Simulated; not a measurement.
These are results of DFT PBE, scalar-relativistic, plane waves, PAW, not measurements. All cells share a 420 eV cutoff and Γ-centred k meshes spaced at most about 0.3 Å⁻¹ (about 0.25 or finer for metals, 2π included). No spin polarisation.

All energies are static (0 K, no zero-point motion).

Compare these two cells of YLu2O4, each relaxed at this level.

A. Space group P4/mmm (No. 123), tetragonal, a = 3.941 Å, c = 8.481 Å. Y has 8 O at 2.41 Å and 8 Lu at 3.56 Å; Lu has 4 O at 2.14 Å and 4 Y at 3.56 Å; O is surrounded by 2 Lu at 2.14 Å, 2 Y at 2.41 Å and 5 O at 2.77–2.79 Å.

B. Space group P-3m1 (No. 164), trigonal, a = 3.700 Å, c = 10.159 Å. Y has 6 O at 2.34 Å, 2 O at 2.92 Å, 6 Y at 3.70 Å and 6 Lu at 3.74 Å; around Lu lie 4 O at 2.12–2.14 Å, 6 Lu at 3.70 Å and 3 Y at 3.74 Å; around O on its first site lie 1 Lu at 2.12 Å and 3 Y at 2.34 Å; around O on its second site lie 3 Lu at 2.14 Å, 3 O at 2.91 Å and 1 Y at 2.92 Å.

Problem. Which is lower in energy, and by how much?

Solution. B is lower, by 51 meV/atom. A has space group P4/mmm (No. 123), 18.8 Å³/atom and no gap on its mesh; B has space group P-3m1 (No. 164), 17.2 Å³/atom and no gap. Counting O atoms around Lu and Y (those within 1.25 times the shortest such distance or 1.15 times the sum of covalent radii, 1.27 where that leaves under three; a plus sign parts nearer from farther groups), A has Y 8, Lu 4 and B has Y 6+2, Lu 4. The denser one is the lower, and pressure would at first widen the difference. Both come from invented guesses. The lowest form computed isn't among them: it has space group R-3m (No. 166), 15.3 Å³/atom and lies 31 meV/atom below the best shown.

In P4/mmm, P-3m1 an odd number of electrons in the primitive cell allows no gap without spin; a larger cell or a magnetic state could open one. A magnetic state wasn't ruled out in cells without spin, among them P4/mmm, P-3m1. Cells relaxed within their symmetry can be saddle points. Some types were kept out of the candidates beforehand, so the set may lack a known form.
